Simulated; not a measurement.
Method: DFT PBE, scalar-relativistic, plane waves, PAW. Settings: cutoff 420 eV, Γ-centred meshes spaced at most about 0.3 Å⁻¹, and about 0.25 Å⁻¹ or finer for metals (2π included), Gaussian smearing. Spin is collinear in cells that carry moments; the others ran without spin or lost their moments.

Temperature and zero-point effects are left out.

Two relaxed structures of TaO4:

A. (no moments)

```
CELL_PARAMETERS angstrom
4.20799 0.00000 0.00000
-2.10400 3.64423 0.00000
0.00000 0.00000 3.89088
ATOMIC_POSITIONS crystal
Ta 0.00000 0.00000 0.50000
O 0.50000 0.00000 0.50000
O 0.00000 0.50000 0.50000
O 0.50000 0.50000 0.50000
O 0.00000 0.00000 0.00000
```

B. (parallel moments up to 0.3 μB)

```
CELL_PARAMETERS angstrom
3.71938 0.00000 0.00000
0.00000 4.88189 0.00000
-1.30676 0.00000 8.65933
ATOMIC_POSITIONS crystal
Ta 0.05894 0.75000 0.16710
Ta 0.94105 0.25000 0.83290
O 0.57977 0.75000 0.22626
O 0.42023 0.25000 0.77374
O 0.00000 0.00000 0.00000
O 0.00000 0.50000 0.00000
O 0.88657 0.61628 0.68075
O 0.11343 0.11628 0.31925
O 0.11343 0.38371 0.31925
O 0.88657 0.88372 0.68075
```

Task: Which is lower in energy, and by how much?

Result: B is lower, by 0.34 eV/atom. A has space group P6/mmm (No. 191), 11.9 Å³/atom and no gap on its mesh; B has space group P2_1/m (No. 11), 15.7 Å³/atom and no gap. Counting O atoms around Ta (those within 1.25 times the shortest such distance or 1.15 times the sum of covalent radii; a plus sign parts nearer from farther groups), A has Ta 8 and B has Ta 4+2. B holds O–O pairs (shortest 1.31 Å, as in superoxide); in A the shortest O–O distance is 2.10 Å. Their magnetic states differ too, which can make part of the margin. Both come from invented guesses.

No dispersion correction is applied, so the spacing and binding between layers, chains or molecules are poorly described (P2_1/m), and this can change margins and order among such cells. Spin–orbit coupling, which can matter for Ta, is left out. In P6/mmm an odd number of electrons in the primitive cell allows no gap without spin; a larger cell or a magnetic state could open one. A magnetic state wasn't ruled out in cells without spin, among them P6/mmm. Another magnetic order may lie lower. Cells relaxed within their symmetry can be saddle points.

The preference for B most likely comes from oxygen redox chemistry. Tantalum has only five valence electrons, so four separate oxide ions per metal atom can't all be filled. In A, with no O–O bonds, the shortage leaves holes in the O 2p bands, and oxygen atoms 2.10 Å apart are too distant for a normal bond yet close enough to repel strongly. B pairs half of its oxygen, and the formula Ta(O)₂(O₂) then balances as Ta⁵⁺, two oxides and one superoxide, with an empty Ta 5d shell.

The 1.31 Å bond fits this assignment, and the small moments suggest an unpaired electron in the O–O π* orbitals. Alkali superoxides are insulators, so the missing gap in B may reflect PBE's poor description of correlation in a narrow, partly filled π* band, and isn't firm evidence of a metal. The comparison doesn't show whether B would survive against loss of oxygen to form Ta₂O₅.
